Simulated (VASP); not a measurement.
# Li2TaO3 (P-1) in VASP: relaxation of cell and atoms with PBE

Aim: the relaxation of cell and atoms of Li2TaO3 with PBE.

All numbers are computed with VASP 6.6.1; they aren't measurements. Logs are shortened: lines on timing, memory, paths and dates and some standing lists are left out, and cuts for length are marked.

### 1 The crystal as given

The typed cell holds 12 atoms: a = 5.063 Å, b = 5.213 Å, c = 5.299 Å, α = 103.43°, β = 115.24°, γ = 102.02°.

The cell was built by a generator and needn't be a form met in nature.

### 2 Relaxation of cell and atoms, PBE

The input, INCAR:

```
SYSTEM = Li2TaO3
PREC = Accurate ; ENCUT = 520
EDIFF = 1E-6 ; ISMEAR = 0
SIGMA = 0.1 ; LREAL = .FALSE.
LASPH = .TRUE. ; NELM = 120
ALGO = Normal ; ISIF = 3
LWAVE = .FALSE. ; LCHARG = .FALSE.
GGA = PE ; IBRION = 2
NSW = 90 ; EDIFFG = -0.01
KPAR = 8
```

The input, KPOINTS:

```
Automatic mesh
0
G
  7 5 7
  0 0 0
```

The input, POSCAR:

```
Li2TaO3
1.0
    5.0634804000      0.0000000000      0.0000000000
   -1.0860252800      5.0986800700      0.0000000000
   -2.2595167800     -1.7395944300      4.4667511100
Li Ta O
4 2 6
Direct
    0.8777005200      0.7730323900      0.5397297900
    0.1222994800      0.2269676100      0.4602702100
    0.7643204100      0.2814969100      0.7316324600
    0.2356795900      0.7185030900      0.2683675400
    0.4306685600      0.2278531700      0.0910573600
    0.5693314400      0.7721468300      0.9089426400
    0.7898949800      0.5084953400      0.1349285500
    0.3224363100      0.9785973700      0.6594920800
    0.2101050200      0.4915046600      0.8650714500
    0.6775636900      0.0214026300      0.3405079200
    0.5000000000      0.5000000000      0.5000000000
    0.0000000000      0.0000000000      0.0000000000
```

Potentials or basis: VASP PAW PBE potentials, release 64 (Li_sv, Ta_pv, O).

Launch:

```
$ cat potpaw_PBE.64/Li_sv/POTCAR potpaw_PBE.64/Ta_pv/POTCAR potpaw_PBE.64/O/POTCAR > POTCAR
$ mpirun -np 8 vasp_std > vasp.out
```

OUTCAR:

```text
SYSTEM = Li2TaO3
   PREC = Accurate
   ENCUT = 520
   EDIFF = 1E-6
   ISMEAR = 0
   LREAL = .FALSE.
   LASPH = .TRUE.
   NELM = 120
   ISIF = 3
   GGA = PE
   IBRION = 2
   NSW = 90
   EDIFFG = -0.01

 ion  position               nearest neighbor table
   1  0.878  0.773  0.540-   8 2.02  10 2.02  11 2.03   7 2.06  12 2.19   5 2.91   6 2.98   5 3.01
                             6 3.03
   2  0.122  0.227  0.460-  10 2.02   8 2.02  11 2.03   9 2.06  12 2.19   6 2.91   5 2.98   6 3.01
                             5 3.03
   3  0.764  0.281  0.732-  10 2.00   9 2.01  11 2.12   7 2.12   8 2.27   5 2.99   6 3.02   5 3.06

   4  0.236  0.719  0.268-   8 2.00   7 2.01  11 2.12   9 2.12  10 2.27   6 2.99   5 3.02   6 3.06

   5  0.431  0.228  0.091-   7 1.97  12 2.04  10 2.07   8 2.12  11 2.13   9 2.20   6 2.70   1 2.91
                             2 2.98   3 2.99   1 3.01   4 3.02   2 3.03   3 3.06   6 3.24
   6  0.569  0.772  0.909-   9 1.97  12 2.04   8 2.07  10 2.12  11 2.13   7 2.20   5 2.70   2 2.91
                             1 2.98   4 2.99   2 3.01   3 3.02   1 3.03   4 3.06   5 3.24
   7  0.790  0.508  0.135-   5 1.97   4 2.01   1 2.06   3 2.12   6 2.20
   8  0.322  0.979  0.659-   4 2.00   1 2.02   2 2.02   6 2.07   5 2.12   3 2.27
   9  0.210  0.492  0.865-   6 1.97   3 2.01   2 2.06   4 2.12   5 2.20
  10  0.678  0.021  0.341-   3 2.00   2 2.02   1 2.02   5 2.07   6 2.12   4 2.27
  11  0.500  0.500  0.500-   1 2.03   2 2.03   3 2.12   4 2.12   5 2.13   6 2.13
  12  0.000  0.000  0.000-   5 2.04   6 2.04   1 2.19   2 2.19

  LATTYP: Found a triclinic cell.
 ALAT       =     5.2993839584
 B/A-ratio  =     1.6515864318
 C/A-ratio  =     0.9837104732
 COS(alpha) =     0.0200907521
 COS(beta)  =     0.2322356549
 COS(gamma) =     0.8521463474

  Lattice vectors:

 A1 = (  -2.2595167800,  -1.7395944300,   4.4667511100)
 A2 = (  -7.3229971800,  -1.7395944300,   4.4667511100)
 A3 = (   1.0860252800,  -5.0986800700,   0.0000000000)

Analysis of symmetry for initial positions (statically):
=====================================================================
 Subroutine PRICEL returns:
 Original cell was already a primitive cell.

 Routine SETGRP: Setting up the symmetry group for a
 triclinic supercell.

 Subroutine GETGRP returns: Found  2 space group operations
 (whereof  2 operations were pure point group operations)
 out of a pool of  2 trial point group operations.

The static configuration has the point symmetry S_2 .

Analysis of symmetry for dynamics (positions and initial velocities):
=====================================================================
 Subroutine PRICEL returns:
 Original cell was already a primitive cell.

 Routine SETGRP: Setting up the symmetry group for a
 triclinic supercell.

 Subroutine GETGRP returns: Found  2 space group operations
 (whereof  2 operations were pure point group operations)
 out of a pool of  2 trial point group operations.

The dynamic configuration has the point symmetry S_2 .

 Subroutine INISYM returns: Found  2 space group operations
 (whereof  2 operations are pure point group operations),
 and found     1 'primitive' translations

----------------------------------------------------------------------------------------

                                     Primitive cell

  volume of cell :     115.3184

  direct lattice vectors                    reciprocal lattice vectors
     5.063480400  0.000000000  0.000000000     0.197492618  0.042066176  0.116284959
    -1.086025280  5.098680070  0.000000000     0.000000000  0.196129192  0.076383313
    -2.259516780 -1.739594430  4.466751110     0.000000000  0.000000000  0.223876365

  length of vectors
     5.063480400  5.213059501  5.299383958     0.233013066  0.210478194  0.223876365

  position of ions in fractional coordinates (direct lattice)
     0.877700520  0.773032390  0.539729790
     0.122299480  0.226967610  0.460270210
     0.764320410  0.281496910  0.731632460
     0.235679590  0.718503090  0.268367540
     0.430668560  0.227853170  0.091057360
     0.569331440  0.772146830  0.908942640
     0.789894980  0.508495340  0.134928550
     0.322436310  0.978597370  0.659492080
     0.210105020  0.491504660  0.865071450
     0.677563690  0.021402630  0.340507920
     0.500000000  0.500000000  0.500000000
     0.000000000  0.000000000  0.000000000

  ion indices of the primitive-cell ions
   primitive index   ion index
                 1           1
                 2           2
                 3           3
                 4           4
                 5           5
                 6           6
                 7           7
                 8           8
                 9           9
                10          10
                11          11
                12          12

----------------------------------------------------------------------------------------

 KPOINTS: Automatic mesh

Automatic generation of k-mesh.
 Grid dimensions read from file:
 generate k-points for:    7    5    7

 Generating k-lattice:

  Cartesian coordinates                     Fractional coordinates (reciprocal lattice)
     0.028213231  0.006009454  0.016612137     0.142857143 -0.000000000  0.000000000
     0.000000000  0.039225838  0.015276663     0.000000000  0.200000000  0.000000000
     0.000000000  0.000000000  0.031982338     0.000000000  0.000000000  0.142857143

  Length of vectors
     0.033287581  0.042095639  0.031982338

  Shift w.r.t. Gamma in fractional coordinates (k-lattice)
     0.000000000  0.000000000  0.000000000

 Subroutine IBZKPT returns following result:
 ===========================================

 Found    123 irreducible k-points:

 Following reciprocal coordinates:
            Coordinates               Weight
  0.000000  0.000000  0.000000      1.000000
  0.142857  0.000000  0.000000      2.000000
  0.285714 -0.000000  0.000000      2.000000
  0.428571 -0.000000  0.000000      2.000000
  0.000000  0.200000  0.000000      2.000000
  0.142857  0.200000 -0.000000      2.000000
[... 16 lines left out ...]
 -0.428571  0.000000  0.142857      2.000000
 -0.285714  0.000000  0.142857      2.000000
 [... further k-points ...]
   k-points           NKPTS =    123   k-points in BZ     NKDIM =    123   number of bands    NBANDS=     42
   number of dos      NEDOS =    301   number of ions     NIONS =     12
   total plane-waves  NPLWV =  64000
   dimension x,y,z NGX =    40 NGY =   40 NGZ =   40
   dimension x,y,z NGXF=    80 NGYF=   80 NGZF=   80
   ions per type =               4   2   6
   NGX,Y,Z   is equivalent  to a cutoff of  13.13, 12.76, 12.55 a.u.
   NGXF,Y,Z  is equivalent  to a cutoff of  26.27, 25.51, 25.10 a.u.
 SYSTEM =  Li2TaO3
   PREC   = accura    normal or accurate (medium, high low for compatibility)
   ISTART =      0    job   : 0-new  1-cont  2-samecut
   ICHARG =      2    charge: 1-file 2-atom 10-const
   ISPIN  =      1    spin polarized calculation?
   LNONCOLLINEAR =      F non collinear calculations
   LSORBIT =      F    spin-orbit coupling
   LASPH  =      T    aspherical Exc in radial PAW
   ENCUT  =  520.0 eV  38.22 Ry    6.18 a.u.   9.41  9.69  9.85*2*pi/ulx,y,z
   NELM   =    120;   NELMIN=  2; NELMDL= -5     # of ELM steps
   EDIFF  = 0.1E-05   stopping-criterion for ELM
   LREAL  =      F    real-space projection
   EDIFFG = -.1E-01   stopping-criterion for IOM
   NSW    =     90    number of steps for IOM
   IBRION =      2    ionic relax: 0-MD 1-quasi-New 2-CG
   NFREE  =      1    steps in history (QN), initial steepest desc. (CG)
   ISIF   =      3    stress and relaxation
   ISYM   =      2    0-nonsym 1-usesym 2-fastsym
   POTIM  = 0.5000    time-step for ionic-motion
   TEBEG  =    0.0;   TEEND  =   0.0 temperature during run
   PSTRESS=    0.0 pullay stress
   NELECT =      70.0000    total number of electrons
   NUPDOWN=      -1.0000    fix difference up-down
   EMIN   =  10.00;   EMAX   =-10.00  energy-range for DOS
   EFERMI =   0.00;   METHOD = LEGACY
   ISMEAR =     0;   SIGMA  =   0.10  broadening in eV -4-tet -1-fermi 0-gaus
   EFERMI_NEDOS =   21; number of points for ismear=-14 and -15
   IALGO  =     38    algorithm
   IMIX   =      4    mixing-type and parameters
     AMIX     =   0.40;   BMIX     =  1.00
     AMIX_MAG =   1.60;   BMIX_MAG =  1.00
  volume/ion in A,a.u.               =       9.61        64.85
  Fermi-wavevector in a.u.,A,eV,Ry     =   1.386143  2.619430 26.142122  1.921392
  Thomas-Fermi vector in A             =   2.510486
   LORBIT       =      0    0 simple, 1 ext, 2 COOP (PROOUT), +10 PAW based schemes
   GGA     = PE    functional components
   LHFCALC =     F    Hartree Fock is set to
   AEXX    =    0.0000 exact exchange contribution
   IVDW    =     0    specifies the selected vdW correction
   LEPSILON=     F    determine dielectric tensor
   LRPA    =     F    only Hartree local field effects (RPA)
 conjugate gradient relaxation of ions
 non-spin polarized calculation
 Gauss-broadening in eV      SIGMA  =   0.10
  energy-cutoff  :      520.00
  volume of cell :      115.32
 maximum number of plane-waves:      3123
 NGX is ok and might be reduce to    40
   NGX = 19   NGY = 19   NGZ = 19

--------------------------------------- Ionic step        1  -------------------------------------------

 number of electron      70.0000009 magnetization

 Free energy of the ion-electron system (eV)
  ---------------------------------------------------
  ext. energy  EPLUGINS =         0.00000000
  ---------------------------------------------------
  free energy    TOTEN  =       -89.46394245 eV

  energy without entropy =      -89.45747856  energy(sigma->0) =      -89.46071050

------------------------ aborting loop because EDIFF is reached ----------------------------------------

  FORCE on cell =-STRESS in cart. coord.  units (eV):
  Direction    XX          YY          ZZ          XY          YZ          ZX
  --------------------------------------------------------------------------------------
  -------------------------------------------------------------------------------------
  Total        0.0202199      0.0335662      0.2175272     -0.0519485     -0.0281493     -0.0427183
  in kB        0.2809258      0.4663520      3.0222161     -0.7217470     -0.3910925     -0.5935077
  external PRESSURE =       1.2564980 kB  Pullay stress =       0.0000000 kB
[... 119 lines left out ...]
  FREE ENERGIE OF THE ION-ELECTRON SYSTEM (eV)
  ---------------------------------------------------
  free  energy   TOTEN  =       -89.4641515854 eV

  energy  without entropy=      -89.4578674256  energy(sigma->0) =      -89.46100951

[... ionic steps 4 to 9 ...]

--------------------------------------- Ionic step       10  -------------------------------------------

 number of electron      70.0000009 magnetization

------------------------ aborting loop because EDIFF is reached ----------------------------------------

  FORCE on cell =-STRESS in cart. coord.  units (eV):
  Direction    XX          YY          ZZ          XY          YZ          ZX
  --------------------------------------------------------------------------------------
  -------------------------------------------------------------------------------------
  Total       -0.0366251     -0.0017576     -0.0209652     -0.0398723      0.0026800      0.0011534
  in kB       -0.5078486     -0.0243705     -0.2907060     -0.5528748      0.0371615      0.0159927
  external PRESSURE =      -0.2743084 kB  Pullay stress =       0.0000000 kB
[... 77 lines left out ...]
  energy  without entropy=      -89.4588938598  energy(sigma->0) =      -89.46184724

--------------------------------------- Ionic step       12  -------------------------------------------

 number of electron      70.0000010 magnetization

 Free energy of the ion-electron system (eV)
  ---------------------------------------------------
  ext. energy  EPLUGINS =         0.00000000
  ---------------------------------------------------
  free energy    TOTEN  =       -89.46485861 eV

  energy without entropy =      -89.45898407  energy(sigma->0) =      -89.46192134

 E-fermi :   5.7068     XC(G=0): -11.0040

 val. band max:        5.7053325105   @ k =   0.4286   0.2000   0.4286
 cond. band min:       5.7160026961   @ k =  -0.2857   0.0000   0.4286
 fundamental gap:      0.0106701856
 Fermi energy:         5.7067817637

 k-point     1 :       0.0000    0.0000    0.0000
  band No.  band energies     occupation
      1     -40.4962      2.00000
      2     -40.4736      2.00000
      3     -40.4179      2.00000
      4     -40.4083      2.00000
      5     -30.8483      2.00000
      6     -30.8001      2.00000
[... 1069 lines left out ...]
     41       8.9489      0.00000
     42       9.9456      0.00000

 [... further k-points ...]

------------------------ aborting loop because EDIFF is reached ----------------------------------------

  FORCE on cell =-STRESS in cart. coord.  units (eV):
  Direction    XX          YY          ZZ          XY          YZ          ZX
  --------------------------------------------------------------------------------------
  -------------------------------------------------------------------------------------
  Total        0.0447585      0.0241348     -0.0039769      0.0003833      0.0029602      0.0071977
  in kB        0.6206124      0.3346482     -0.0551423      0.0053153      0.0410454      0.0998015
  external PRESSURE =       0.3000395 kB  Pullay stress =       0.0000000 kB
[... 27 lines left out ...]
  FREE ENERGIE OF THE ION-ELECTRON SYSTEM (eV)
  ---------------------------------------------------
  free  energy   TOTEN  =       -89.4648586078 eV

  energy  without entropy=      -89.4589840675  energy(sigma->0) =      -89.46192134

 reached required accuracy - stopping structural energy minimisation
```

Wall time 10 min (8 MPI ranks of Intel Xeon Platinum 8488C (Sapphire Rapids), shared host); peak memory 0.61 GiB.

These settings aren't checked as converged: the numbers below hold their error.

What came out:

```yaml
Free_energy: -89.4649 eV
Relaxed_volume: 9.63 Å³/atom
Relaxed_cell: a = 5.062 Å, b = 5.216 Å, c = 5.309 Å, α = 103.47°, β = 115.15°, γ = 102.12°
Space_group_after_relaxing_to_0.05_Å: P-1 (No. 2)
Energy_gained_by_relaxing: 0.1 meV/atom
Ionic_steps: 12
Largest_force_after_relaxing: 0.006 eV/Å
Band_gap_on_the_k_mesh: none (metal or under the smearing width)
```

Caveat: the cutoff is under 1.25 times the usual one of these potentials, so pressure, stress and relaxed cells hold a basis-set (Pulay) error.
